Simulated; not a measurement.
The calculation used an electronic-structure code, DFT PBE, scalar-relativistic, plane waves, PAW. Settings: cutoff 420 eV, Γ-centred meshes spaced at most about 0.3 Å⁻¹, and about 0.25 Å⁻¹ or finer for metals (2π included), Gaussian smearing. No spin polarisation.

Temperature and zero-point effects are left out.

Task: Order these relaxed structures of Sc2SnSe5 by energy, lowest first, with the energy over the lowest of them.
A. Space group C2/m (No. 12), monoclinic, a = 12.243 Å, b = 5.590 Å, c = 8.611 Å, β = 133.3°. Around Sc lie 2 Se at 2.59–2.61 Å and 4 Se at 2.77–2.81 Å; around Sn lie 6 Se at 2.66–2.80 Å; around Se on a site of symmetry m lie 1 Sn at 2.66 Å and 3 Sc at 2.80–2.81 Å; around Se on a second site of symmetry m lie 2 Sc at 2.59–2.61 Å and 1 Sn at 2.76 Å; 1 more site not described.
B. Space group R-3m (No. 166), trigonal, a = 3.877 Å, c = 53.019 Å. Sc has 3 Se at 2.61 Å and 3 Se at 2.86 Å; Sn has 6 Se at 2.75 Å; Se on a site of symmetry -3m is surrounded by 6 Sc at 2.86 Å; Se on a site of symmetry 3m is surrounded by 3 Sc at 2.61 Å; 1 more site not described.

Result: B (0 meV/atom), A (123 meV/atom). Counting Se atoms around Sc and Sn (those within 1.25 times the shortest such distance or 1.15 times the sum of covalent radii, 1.27 where that leaves under three; a plus sign parts nearer from farther groups): B has Sc 3+3, Sn 6; A has Sc 6, Sn 6. Both come from invented guesses.

Weakly bound directions are ill-defined at this level, which has no dispersion term (R-3m), and this can change margins and order among such cells. Cells relaxed within their symmetry can be saddle points. Some candidate types were left out of the draw beforehand, so a known form may be missing.
